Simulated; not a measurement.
A WSe2 bilayer, stacking AB' was put through the program (plane waves). Cell and atoms come from a relaxation with r2SCAN+rVV10.

The cell given to it:
```cif
data_structure
_symmetry_space_group_name_H-M 'P 1'
_symmetry_Int_Tables_number 1
_cell_length_a 3.2981
_cell_length_b 3.2981
_cell_length_c 44.8156
_cell_angle_alpha 90.000
_cell_angle_beta 90.000
_cell_angle_gamma 120.000
_cell_volume 422.18
loop_
_atom_site_label
_atom_site_type_symbol
_atom_site_fract_x
_atom_site_fract_y
_atom_site_fract_z
_atom_site_occupancy
W1 W 0.33333 0.66667 0.23239 1
Se1 Se 0.66667 0.33333 0.26957 1
Se2 Se 0.66667 0.33333 0.19524 1
W2 W 0.00000 0.00000 0.39239 1
Se3 Se 0.66667 0.33333 0.42954 1
Se4 Se 0.66667 0.33333 0.35522 1
```
Two periodic directions, a and b.

What the program printed (shortened):
```
scf.n_extra_bands = 10 over 92 filled bands (N_el = 92.0): the run solves 102 bands
Functional definition: PBE
Crystal: 6 atoms, lattice volume = 422.180 Å³
Basis set: ecut = 420 eV, 8393 PW (Γ)
Bands: 102, of which v1, the nominal top of the filled ones, is band 92 counted from 1 (91 counted from 0)
Symmetry: 12 space group operations + 12 with time reversal
Magnetic group: BNS 164.86 (UNI 1316)
k-points: 19 of 144
preconditioner: auto → Resta (q_TF=auto, 2.116 Å⁻¹)  ε∞=2.8  [insulator: Δε(μ)=1.238 eV  ℏωp=10.8 eV]
NSCF: frozen V_eff on 4 k-points
SCF converged after 10 iterations
Magnetization: |M| = 0.0000 μB,  M = (+0.0000, +0.0000, +0.0000) μB
Free energy (F): -42699.132584 eV
Fermi energy:    -4.852336 eV
--- Per-component energies (eV) ---
  E_band       = -3319.577060
  E_kinetic    = 1379.201026
  E_local      = -561124.449228
  E_nonlocal   = -2388.538688
  E_hartree    = 279530.638705
  E_xc         = -952.332401
  E_vxc        = -873.113631
  E_paw        = -24814.032068
  E_vpaw       = 626.052978
  E_ewald      = 265670.382562
--- Forces (eV/Å), atoms counted from 1 ---
  atom   1  W       0.00000      0.00000    -0.00848
  atom   2  Se      0.00000      0.00000      0.30214
  atom   3  Se      0.00000      0.00000    -0.38032
  atom   4  W       0.00000      0.00000      0.00848
  atom   5  Se      0.00000      0.00000      0.38032
  atom   6  Se      0.00000      0.00000    -0.30214
--- 2D stress c σ (N/m, compression-positive) ---
        3.562803       0.000000       0.000000
        0.000000       3.562803       0.000000
        0.000000       0.000000       0.000000
  P = ½ c Tr σ = 3.5628 N/m
--- Band table (eV; the first three rows and the last of 19) ---
  k-point 0: bands = […, -6.1655, -6.1655, -6.1579, -6.1579, -5.4835, -5.4835, -5.1090, -5.1090, -2.3038, -2.3038, -2.2767, -2.2767, -2.0508, -2.0508, …]
  k-point 1: bands = […, -6.2788, -6.2788, -6.1605, -6.1605, -5.5068, -5.5068, -5.1804, -5.1804, -2.4901, -2.4901, -2.4227, -2.4227, -2.3443, -2.3443, …]
  k-point 2: bands = […, -6.5386, -6.5386, -6.2596, -6.2596, -5.6663, -5.6663, -5.4657, -5.4657, -3.0859, -3.0859, -2.8403, -2.8403, -2.5373, -2.5373, …]
  k-point 18: bands = […, -7.6024, -7.6024, -7.2909, -7.2909, -5.3154, -5.3154, -4.8523, -4.8523, -3.5437, -3.5437, -3.5072, -3.5072, -2.2311, -2.2311, …]
```

Levels at the listed points, from bands.tsv (eV from the Fermi energy, bands near the gap, counted from 0):
```tsv
# k_distance	band_82	band_83	band_84	band_85	band_86	band_87	band_88	band_89	band_90	band_91	band_92	band_93	band_94	band_95	band_96	band_97	band_98	band_99
# fermi_ev = -4.852336
# [0, 0, 0] at k_distance = 0.000000
# [0.5, 0, 0] at k_distance = 1.099892
# [0.3333333333, 0.3333333333, 0] at k_distance = 1.734915
# [-0.177083, 0.351562, 0] at k_distance = 2.838217
# levels_relative_to = fermi_ev
0.000	-1.701	-1.701	-1.313	-1.313	-1.306	-1.306	-0.631	-0.631	-0.257	-0.257	2.549	2.549	2.576	2.576	2.802	2.802	2.838	2.838
1.100	-2.278	-2.278	-1.394	-1.394	-1.327	-1.327	-1.059	-1.059	-1.020	-1.020	2.087	2.087	2.094	2.094	2.552	2.552	2.643	2.643
1.735	-3.419	-3.419	-2.750	-2.750	-2.439	-2.439	-0.463	-0.463	0.000	0.000	1.309	1.309	1.345	1.345	2.621	2.621	2.624	2.624
2.838	-2.238	-2.238	-1.770	-1.770	-1.466	-1.466	-1.141	-1.141	-0.862	-0.862	1.289	1.289	1.625	1.625	2.201	2.201	2.232	2.232
```
In order the rows are Γ, M, K, K–Γ (0.47).

Task: What input produced it? Give the YAML.

Result:
```yaml
crystal:
  # lattice and atoms as above
  periodic: [true, true, false]
kpoints:
  mp_grid: { grid: [12, 12, 1] }
  band_path:
    path:
      - [0.0, 0.0, 0.0]
      - [0.5, 0.0, 0.0]
      - [0.3333333333, 0.3333333333, 0.0]
      - [-0.177083, 0.351562, 0.0]
    npoints: 1
hamiltonian:
  xc: pbe
scf:
  occupations: { method: fixed }
  n_extra_bands: 10
magnetization:
  noncollinear: true
  spin_orbit: true
output:
  forces: true
  stress: true
  eigenvalues: true
```
Each band holds one electron and the count is doubled, so the run is non-collinear with spin-orbit coupling. A single point prints forces and stress when the output block asks for them. Keys that aren't typed take their defaults; thresholds and the kind of smearing can't be read off these lines.

It took 17 s on 1 × NVIDIA H100 80GB HBM3 with 2 threads of AMD EPYC 7R13 Processor (Zen 3) (shared host), load about 0.8 per core; peak host memory 1.4 GiB.

All values are calculated for a non-magnetic cell, which may be hypothetical.
